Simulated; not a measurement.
# CsRe (F-43m): convergence with smearing width

Aim: find how far smearing width must go before the results for CsRe settle, at PBE. This setting moves, with any that are tied to it; all else stays.

Program: an electronic-structure code. These are calculated values, not measurements. Logs are shortened: lines on timing, memory, paths and dates and some standing lists are left out, and cuts for length are marked.

### Step 1. The structure

It takes space group F-43m (No. 216, cubic). The conventional cell has a = 6.845 Å, b = 6.845 Å, c = 6.845 Å, α = 90.00°, β = 90.00°, γ = 90.00°. Cs (site symmetry -43m) is surrounded by 4 Re at 2.96 Å. Re (site symmetry -43m) is surrounded by 4 Cs at 2.96 Å.

The cell was built by a generator and needn't be a form met in nature.

### Step 2. With smearing width 0.3 eV

File input.yaml:

```yaml
crystal:
  lattice:
    - [0.0, 3.42230239, 3.42230239]
    - [3.42230239, 0.0, 3.42230239]
    - [3.42230239, 3.42230239, 0.0]
  atoms:
    - { symbol: Cs, position: [0.25, 0.25, 0.25] }
    - { symbol: Re, position: [0.5, 0.5, 0.5] }
hamiltonian:
  xc: pbe
  pseudopotentials: { kind: paw_fr }
magnetization:
  noncollinear: true
  spin_orbit: true
kpoints:
  mp_grid: { grid: [6, 6, 6] }
scf:
  occupations: { method: gaussian, width: 0.3 }
output:
  forces: true
  stress: true
  eigenvalues: true
```

Potentials or basis: built-in PAW.

Started as:

```bash
> dft run input.yaml --threads 2 --pin off --max-ram 5632MiB --backend cpu --events-out ev --progress --plain --runs-dir out
```

Log:

```text
Warning: RAYON_NUM_THREADS=2 ignored (pool sized by the plan → 2); use --threads N
Engine: dft, aarch64-unknown-linux-gnu
Pseudopotentials: kind: paw_fr
Pseudopotential: Cs, paw_fr, valence charge 9, recommended cutoff 420 eV (normal), Cs.paw#standard-fr
Pseudopotential: Re, paw_fr, valence charge 15, recommended cutoff 420 eV (normal), Re.paw#standard-fr
Functional definition: PBE
  parameter kappa = 0.804
  parameter beta = 0.06672455060314922
  exchange = pbe_x(kappa = kappa, mu = beta*pi^2/3)
  correlation = pbe_c(beta = beta)
non-collinear run that drives no moment, with spin-orbit: no starting moment large enough to seed its density (crystal.atoms[].spin), no starting occupations that ask for one, no magnetisation constraint and no magnetic field, so the semilocal B_xc is pinned to zero
Crystal: 2 atoms, lattice volume = 80.165 Å³
Basis set: ecut = 420 eV, 1471 PW (Γ), exchange–correlation on 72×72×72 points (8 copies of the dense FFT grid, shifted against one another)
Bands: 32, of which v1, the nominal top of the filled ones, is band 24 counted from 1 (23 counted from 0)
Symmetry: 24 space group operations + 24 with time reversal
Magnetic group: BNS 216.75 (UNI 1577), of the structure as read, at distance tolerance 4.3e-5 Å
k-points: 16 of 216 (time reversal used)
Projection manifold: j_resolved (fully-relativistic pseudo-atomic orbitals)
Non-local potential: Cs, projectors of the file, l = 0: 3, l = 1: 4, l = 2: 4, l = 3: 4
Non-local potential: Re, projectors of the file, l = 0: 3, l = 1: 4, l = 2: 4, l = 3: 2
PAW form: soft (Blöchl's): semilocal exchange-correlation on the pseudo side does not see the compensation charge
PAW one-centre angular grid: Cs, 194 points (default); XC on 64 Gauss nodes
PAW one-centre angular grid: Re, 590 points (default); XC on 64 Gauss nodes
Initial density: superposition of atomic densities (chi_scale 0.1, normalization cell, long waves kept (reshape's long-wave potential 0.00 eV rms))
Initial wavefunctions: pseudopotential atomic-orbital guess
Functional: x = pbe(κ = 0.804, μ = 0.2195149727645171), c = pbe(β = 0.06672455060314922)
SCF iter   1: F=—  HF=-16561.964093 eV  |F-HF|=—  |Δ(HF+E_count)|=         —  Δρ=2.07e-2  dr2=3.14e-1  dr2_m=0.00e0 (ungated)  ethr=3.10e-3  |M|=0.00e0 ∫|m|=0.00e0 μB  |m|>n=0.0e0 m-floor=0.0e0 τ_xc=0.0e0  β_m=0.30  ⟨swp⟩=7.8  Hψ=2656  notcnv=0
preconditioner: auto → Kerker (q_TF=auto, 2.231 Å⁻¹)  [metal: Δε(μ)=0.036 eV  Ē_g=6.065 eV  σ=0.300 eV  W_gap=0.07  n_scr=14 (ndim 8)  ℏωp=15.5 eV  f_vac=0.000  D(μ)=5.34/eV (n_scr^D=58)]
spin=Noncollinear: Kerker preconditioning applied to the charge; magnetization (m_x, m_y, m_z) channels mix plain (no charge-response kernel on spin).
SCF iter   2: F=—  HF=-16561.916817 eV  |F-HF|=—  |Δ(HF+E_count)|=   4.73e-2  Δρ=1.27e-2  dr2=8.96e-2  dr2_m=0.00e0 (ungated)  ethr=1.31e-3  |M|=0.00e0 ∫|m|=0.00e0 μB  |m|>n=0.0e0 m-floor=0.0e0 τ_xc=0.0e0  β_m=0.47  ⟨swp⟩=1.0  Hψ=640  notcnv=0
SCF iter   3: F=—  HF=-16561.903681 eV  |F-HF|=—  |Δ(HF+E_count)|=   1.31e-2  Δρ=4.64e-3  dr2=1.95e-2  dr2_m=0.00e0 (ungated)  ethr=3.74e-4  |M|=0.00e0 ∫|m|=0.00e0 μB  |m|>n=0.0e0 m-floor=0.0e0 τ_xc=0.0e0  β_m=0.74  ⟨swp⟩=2.0  Hψ=628  notcnv=0
SCF iter   4: F=—  HF=-16561.903539 eV  |F-HF|=—  |Δ(HF+E_count)|=   1.42e-4  Δρ=1.22e-3  dr2=2.30e-3  dr2_m=0.00e0 (ungated)  ethr=8.12e-5  |M|=0.00e0 ∫|m|=0.00e0 μB  |m|>n=0.0e0 m-floor=0.0e0 τ_xc=0.0e0  β_m=0.87  ⟨swp⟩=1.8  Hψ=620  notcnv=0
SCF iter   5: F=—  HF=-16561.904956 eV  |F-HF|=—  |Δ(HF+E_count)|=   1.42e-3  Δρ=8.69e-4  dr2=1.08e-3  dr2_m=0.00e0 (ungated)  ethr=9.59e-6  |M|=0.00e0 ∫|m|=0.00e0 μB  |m|>n=0.0e0 m-floor=0.0e0 τ_xc=0.0e0  β_m=0.89  ⟨swp⟩=2.2  Hψ=794  notcnv=0
SCF iter   6: F=—  HF=-16561.904920 eV  |F-HF|=—  |Δ(HF+E_count)|=   3.69e-5  Δρ=1.51e-4  dr2=2.70e-5  dr2_m=0.00e0 (ungated)  ethr=4.50e-6  |M|=0.00e0 ∫|m|=0.00e0 μB  |m|>n=0.0e0 m-floor=0.0e0 τ_xc=0.0e0  β_m=0.94  ⟨swp⟩=2.0  Hψ=641  notcnv=0
SCF iter   7: F=—  HF=-16561.905032 eV  |F-HF|=—  |Δ(HF+E_count)|=   1.12e-4  Δρ=3.55e-5  dr2=2.11e-6  dr2_m=0.00e0 (ungated)  ethr=1.13e-7  |M|=0.00e0 ∫|m|=0.00e0 μB  |m|>n=0.0e0 m-floor=0.0e0 τ_xc=0.0e0  β_m=0.97  ⟨swp⟩=2.0  Hψ=764  notcnv=0
SCF iter   8: F=—  HF=-16561.905034 eV  |F-HF|=—  |Δ(HF+E_count)|=   2.67e-6  Δρ=1.36e-5  dr2=4.17e-7  dr2_m=0.00e0 (ungated)  ethr=8.78e-9  |M|=0.00e0 ∫|m|=0.00e0 μB  |m|>n=0.0e0 m-floor=0.0e0 τ_xc=0.0e0  β_m=0.99  ⟨swp⟩=2.1  Hψ=736  notcnv=0
SCF iter   9: F=-16561.905035 eV  HF=-16561.905035 eV  |F-HF|=4.26e-8  |Δ(HF+E_count)|=   2.16e-7  Δρ=5.82e-6  dr2=4.98e-8  dr2_m=0.00e0 (ungated)  ethr=4.17e-10  |M|=0.00e0 ∫|m|=0.00e0 μB  |m|>n=0.0e0 m-floor=0.0e0 τ_xc=0.0e0  ⟨swp⟩=6.0  Hψ=2113  notcnv=0
SCF 1 converged in 9 iterations: F = -16561.905035 eV  dr2 = 4.98e-8
SCF converged after 9 iterations
Magnetization: |M| = 0.0000 μB,  M = (+0.0000, +0.0000, +0.0000) μB
Absolute magnetization: 0.0000 μB (∫|m|)
  site 0: m = (+0.0000, +0.0000, +0.0000) μB, |m| = 0.0000 μB  (R = 1.22 Å)
  site 1: m = (+0.0000, +0.0000, +0.0000) μB, |m| = 0.0000 μB  (R = 1.22 Å)
Free energy (F): -16561.905035 eV
Harris-Foulkes:  -16561.905035 eV  (|F-HF|=4.26e-8)
Internal energy: -16561.658094 eV  (E = F + TS)
E sigma→0 (E₀):  -16561.781564 eV
Entropy (-TS):   -0.246941 eV (-123.470 meV/atom)
Fermi energy:    6.901246 eV
--- Per-component energies (eV) ---
  E_band       = -345.334100
  E_kinetic    = 678.417231
  E_local      = -2068.289373  (includes V_loc(G=0)·N_el)
  E_nonlocal   = 83.616345
  E_hartree    = 774.293651
  E_xc         = -570.393276
  E_vxc        = -421.670389  (∫ρ·V_xc dr)
  E_paw        = -13755.764556  (= ΣΔE_a)
  E_vpaw       = -165.999733  (= ΣTr[D̂ρ^β])
  E_aug_tail   = -0.000081  (compensation charges beyond the density's cutoff)
  E_ewald      = -1703.538035
  E_smearing   = -0.246941  (= −TS)
  E_closure    = -0.000000  (closes the sum)
  Σ components = -16561.905035   (vs F -16561.905035, Δ=0.00e0)
--- Forces (eV/Å), atoms counted from 1 ---
  atom   1  Cs    -0.00000000     0.00000000     0.00000000
  atom   2  Re     0.00000000    -0.00000000    -0.00000000
  max |Σ_I F_I| component: 2.22e-16 eV/Å
--- Stress (GPa, compression-positive) ---
        0.267062       0.000000       0.000000
       -0.000000       0.267062      -0.000000
        0.000000      -0.000000       0.267062
  P = ⅓ Tr σ = 0.2671 GPa (2.671 kbar)
--- Band table (eV; the first three rows and the last of 16) ---
  k-point 0: bands = ["-71.9968", "-71.9968", "-42.0120", "-42.0120", "-31.1292", "-31.1292", "-31.1292", "-31.1292", "-14.9217", "-14.9217", "-3.0222", "-3.0222", "-1.4824", "-1.4824", "-1.4824", "-1.4824", "4.5348", "4.5348", "6.1546", "6.1546", "6.1546", "6.1546", "7.4100", "7.4100", "7.4100", "7.4100", "7.5821", "7.5821", "9.7106", "9.7106", "10.4481", "10.4481"]
  k-point 1: bands = ["-71.9968", "-71.9968", "-42.0122", "-42.0122", "-31.1300", "-31.1300", "-31.1294", "-31.1294", "-14.9078", "-14.9078", "-3.0511", "-3.0511", "-1.5821", "-1.5821", "-1.4808", "-1.4760", "4.9725", "4.9725", "6.0055", "6.0907", "6.0907", "6.2709", "7.1828", "7.1911", "7.1911", "7.5361", "7.5490", "7.5490", "9.5121", "9.5121", "10.2343", "10.2344"]
  k-point 2: bands = ["-71.9968", "-71.9968", "-42.0123", "-42.0123", "-31.1313", "-31.1313", "-31.1297", "-31.1297", "-14.8800", "-14.8800", "-3.1132", "-3.1132", "-1.7454", "-1.7454", "-1.4733", "-1.4685", "5.8315", "5.8315", "6.0130", "6.0130", "6.0224", "6.3543", "6.7360", "6.7360", "6.9263", "7.3329", "7.3377", "7.3377", "9.3438", "9.3438", "10.5811", "10.5811"]
  k-point 15: bands = ["-71.9968", "-71.9968", "-42.0126", "-42.0124", "-31.1328", "-31.1315", "-31.1307", "-31.1306", "-14.8529", "-14.8424", "-3.2204", "-3.1117", "-1.8896", "-1.7243", "-1.5958", "-1.5707", "5.5633", "5.6226", "5.9535", "6.0860", "6.2831", "6.5008", "6.6872", "6.8292", "7.1295", "7.3302", "7.4493", "7.7068", "9.2874", "9.3694", "10.8021", "11.0170"]
```

Run time: 6.5 s. Hardware: 2 threads of Arm Neoverse V1, shared host; peak memory 0.53 GiB.

Results:

```
Free energy            : -16561.9050 eV
Pressure               : 0.3 GPa
Band gap on the k mesh : none (metal or under the smearing width)
```

### Step 3. With smearing width 0.2 eV

input.yaml: that of step 2 with these lines changed.

```diff
@@ -17,3 +17,3 @@
 scf:
-  occupations: { method: gaussian, width: 0.3 }
+  occupations: { method: gaussian, width: 0.2 }
 output:
```

Potentials or basis: built-in PAW.

Started as:

```bash
> dft run input.yaml --threads 2 --pin off --max-ram 5632MiB --backend cpu --events-out ev --progress --plain --runs-dir out
```

It took 6.4 s on 2 threads of Arm Neoverse V1, shared host; peak memory 0.53 GiB.

Results:

```
Free energy            : -16561.8380 eV
Pressure               : 0.0 GPa
Band gap on the k mesh : none (metal or under the smearing width)
```

### Step 4. With smearing width 0.15 eV

input.yaml: that of step 3 with these lines changed.

```diff
@@ -17,3 +17,3 @@
 scf:
-  occupations: { method: gaussian, width: 0.2 }
+  occupations: { method: gaussian, width: 0.15 }
 output:
```

Started as:

```bash
> dft run input.yaml --threads 2 --pin off --max-ram 5632MiB --backend cpu --events-out ev --progress --plain --runs-dir out
```

Run time: 6.2 s. Hardware: 2 threads of Arm Neoverse V1, shared host; peak memory 0.53 GiB.

Results:

```yaml
Free_energy: -16561.8162 eV
Pressure: -0.1 GPa
Band_gap_on_the_k_mesh: none (metal or under the smearing width)
```

### Step 5. With smearing width 0.1 eV

input.yaml: that of step 4 with these lines changed.

```diff
@@ -17,3 +17,3 @@
 scf:
-  occupations: { method: gaussian, width: 0.15 }
+  occupations: { method: gaussian, width: 0.1 }
 output:
```

Started as:

```bash
> dft run input.yaml --threads 2 --pin off --max-ram 5632MiB --backend cpu --events-out ev --progress --plain --runs-dir out
```

Run time: 6.2 s. Hardware: 2 threads of Arm Neoverse V1, shared host; peak memory 0.53 GiB.

Results:

```yaml
Free_energy: -16561.8024 eV
Pressure: -0.1 GPa
Band_gap_on_the_k_mesh: none (metal or under the smearing width)
```

### Step 6. With smearing width 0.05 eV

input.yaml: that of step 5 with these lines changed.

```diff
@@ -17,3 +17,3 @@
 scf:
-  occupations: { method: gaussian, width: 0.1 }
+  occupations: { method: gaussian, width: 0.05 }
 output:
```

Potentials or basis: built-in PAW.

Started as:

```bash
> dft run input.yaml --threads 2 --pin off --max-ram 5632MiB --backend cpu --events-out ev --progress --plain --runs-dir out
```

Run time: 5.9 s. Hardware: 2 threads of Arm Neoverse V1, shared host; peak memory 0.53 GiB.

Results (log left out):

| Item | Value |
| --- | --- |
| Free energy | -16561.7947 eV |
| Pressure | -0.1 GPa |
| Band gap on the k mesh | none (metal or under the smearing width) |

### Step 7. With smearing width 0.025 eV

input.yaml: that of step 6 with these lines changed.

```diff
@@ -17,3 +17,3 @@
 scf:
-  occupations: { method: gaussian, width: 0.05 }
+  occupations: { method: gaussian, width: 0.025 }
 output:
```

Started as:

```bash
> dft run input.yaml --threads 2 --pin off --max-ram 5632MiB --backend cpu --events-out ev --progress --plain --runs-dir out
```

Wall time 5.5 s (2 threads of Arm Neoverse V1, shared host); peak memory 0.52 GiB.

The run converged. Its results:

```yaml
Free_energy: -16561.7926 eV
Pressure: 0.0 GPa
Band_gap_on_the_k_mesh: none (metal or under the smearing width)
```

### Step 8. With smearing width 0.01 eV

input.yaml: that of step 7 with these lines changed.

```diff
@@ -17,3 +17,3 @@
 scf:
-  occupations: { method: gaussian, width: 0.025 }
+  occupations: { method: gaussian, width: 0.01 }
 output:
```

Started as:

```bash
> dft run input.yaml --threads 2 --pin off --max-ram 5632MiB --backend cpu --events-out ev --progress --plain --runs-dir out
```

Wall time 5.5 s (2 threads of Arm Neoverse V1, shared host); peak memory 0.52 GiB.

It converged, with:

```
Free energy            : -16561.7920 eV
Pressure               : 0.0 GPa
Band gap on the k mesh : none (metal or under the smearing width)
```

### Step 9. With smearing width 0.005 eV

input.yaml: that of step 8 with these lines changed.

```diff
@@ -17,3 +17,3 @@
 scf:
-  occupations: { method: gaussian, width: 0.01 }
+  occupations: { method: gaussian, width: 0.005 }
 output:
```

Potentials or basis: built-in PAW.

Started as:

```bash
> dft run input.yaml --threads 2 --pin off --max-ram 5632MiB --backend cpu --events-out ev --progress --plain --runs-dir out
```

Run time: 5.7 s. Hardware: 2 threads of Arm Neoverse V1, shared host; peak memory 0.52 GiB.

It converged, with:

* Free energy: -16561.7919 eV
* Pressure: 0.0 GPa
* Band gap on the k mesh: none (metal or under the smearing width)

### Step 10. The series at a glance

| smearing width | energy less the tightest run, at zero smearing (meV/atom) | pressure (GPa) | SCF cycles | CPU time (s) | peak memory (GiB) |
| --- | --- | --- | --- | --- | --- |
| 0.3 eV | 5.14 | 0.27 | 9 | 12 | 0.53 |
| 0.2 eV | 2.68 | 0.04 | 9 | 12 | 0.53 |
| 0.15 eV | 1.06 | -0.06 | 9 | 12 | 0.53 |
| 0.1 eV | -0.11 | -0.11 | 9 | 12 | 0.53 |
| 0.05 eV | -0.11 | -0.06 | 9 | 11 | 0.53 |
| 0.025 eV | -0.04 | -0.01 | 7 | 11 | 0.52 |
| 0.01 eV | -0.03 | 0.00 | 7 | 11 | 0.52 |
| 0.005 eV | 0.00 | -0.01 | 7 | 11 | 0.52 |

Against the tightest run, the energy stays within 1 meV/atom from 0.1 eV on; the pressure stays within 0.1 GPa from 0.05 eV on. Narrower smearing needs a denser k mesh, so at a fixed mesh the narrowest width isn't the most accurate. The tightest run that finished is the yardstick and may itself not be fully converged.
